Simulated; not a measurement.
The calculation used an electronic-structure code, DFT PBE, scalar-relativistic, plane waves, PAW. All cells share a 420 eV cutoff and Γ-centred k meshes spaced at most about 0.3 Å⁻¹ (about 0.25 or finer for metals, 2π included). No spin polarisation.

Temperature and zero-point effects are left out.

Two relaxed structures of La2SbAs3:

A.

```yaml
crystal:
  lattice:
    - [4.74212, 0.00000, 0.00000]
    - [-2.37106, 4.10680, 0.00000]
    - [0.00000, 0.00000, 8.50764]
  atoms:
    - { symbol: La, position: [0.33333, 0.66667, 0.21861] }
    - { symbol: La, position: [0.66667, 0.33333, 0.78139] }
    - { symbol: Sb, position: [0.00000, 0.00000, 0.00000] }
    - { symbol: As, position: [0.00000, 0.00000, 0.50000] }
    - { symbol: As, position: [0.66667, 0.33333, 0.42204] }
    - { symbol: As, position: [0.33333, 0.66667, 0.57796] }
```

B.

```yaml
crystal:
  lattice:
    - [5.98212, 0.00000, 0.00000]
    - [-2.99106, 5.18067, 0.00000]
    - [0.00000, 0.00000, 5.16864]
  atoms:
    - { symbol: La, position: [0.33333, 0.66667, 0.00000] }
    - { symbol: La, position: [0.66667, 0.33333, 0.00000] }
    - { symbol: Sb, position: [0.00000, 0.00000, 0.00000] }
    - { symbol: As, position: [0.50000, 0.00000, 0.50000] }
    - { symbol: As, position: [0.50000, 0.50000, 0.50000] }
    - { symbol: As, position: [0.00000, 0.50000, 0.50000] }
```

Question: Which would you expect to be lower, and how large is the difference?

Answer: A is lower, by 95 meV/atom. A has space group P-3m1 (No. 164), 27.6 Å³/atom and no gap on its mesh; B has space group P6/mmm (No. 191), 26.7 Å³/atom and no gap. The shortest distance is 2.82 Å (As–As) in A and 2.99 Å (As–As) in B. The lower one is the more open, so pressure narrows the difference. In A, around La lie 4 As at 3.06–3.24 Å, 3 Sb at 3.31 Å and 3 As at 3.64 Å; Sb is surrounded by 6 La at 3.31 Å; As on a site of symmetry -3m is surrounded by 6 As at 2.82 Å and 6 La at 3.64 Å; 1 more site not described. In B, La has 6 As at 3.11 Å, 3 Sb at 3.45 Å and 3 La at 3.45 Å; Sb has 6 La at 3.45 Å and 12 As at 3.95 Å; As is surrounded by 4 As at 2.99 Å, 4 La at 3.11 Å and 4 Sb at 3.95 Å. Both come from invented guesses. The lowest form computed isn't among them: it has space group P-6m2 (No. 187), 26.3 Å³/atom and lies 14 meV/atom below the best shown.

Spin–orbit coupling, which can matter for Sb, is left out. Cells relaxed within their symmetry can be saddle points. Some types were kept out of the candidates beforehand, so the set may lack a known form.
